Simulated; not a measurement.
## What a trial cell of Cs₃O relaxes into

Computed with DFT PBE, scalar-relativistic, plane waves, PAW. Cutoff 420 eV, Γ-centred k mesh, Gaussian smearing, no spin polarisation in the final step.

A relaxed cell is given with its space group left out.

```xyz
4
Lattice="8.7126 0.0000 0.0000 -4.3563 7.5453 0.0000 0.0000 0.0000 3.9117" Properties=species:S:1:pos:R:3 pbc="T T T"
Cs    2.1447    0.0000    1.9559
Cs   -1.0724    1.8574    1.9559
Cs    3.2839    5.6879    1.9559
O     0.0000    0.0000    0.0000
```

Formation energies are uncorrected and refer to the elements' standard structures at the same level (O₂ as a molecule).

(1) What space group does it have?

(2) How far does it lie from the elements in energy?

(3) Is it a metal?

Answers

(1) P-62m (No. 189). Conventional cell: a = 8.713 Å, c = 3.912 Å. Cs has 2 O at 2.90 Å; O has 6 Cs at 2.90 Å.

(2) -0.74 eV/atom.

(3) Yes, bands cross the Fermi level on the 6×6×12 mesh.

The final run used a 6×6×12 mesh on its 4-atom cell and 0.10 eV smearing. For metals, differences of a few meV/atom aren't resolved. The cell came from a trial start, so Cs₃O may not exist in this structure.

Cost: 2 runs of about 7.4 core-minutes in all, on Intel Xeon Processor @ 2.50GHz (Skylake/Cascade Lake) (shared hosts).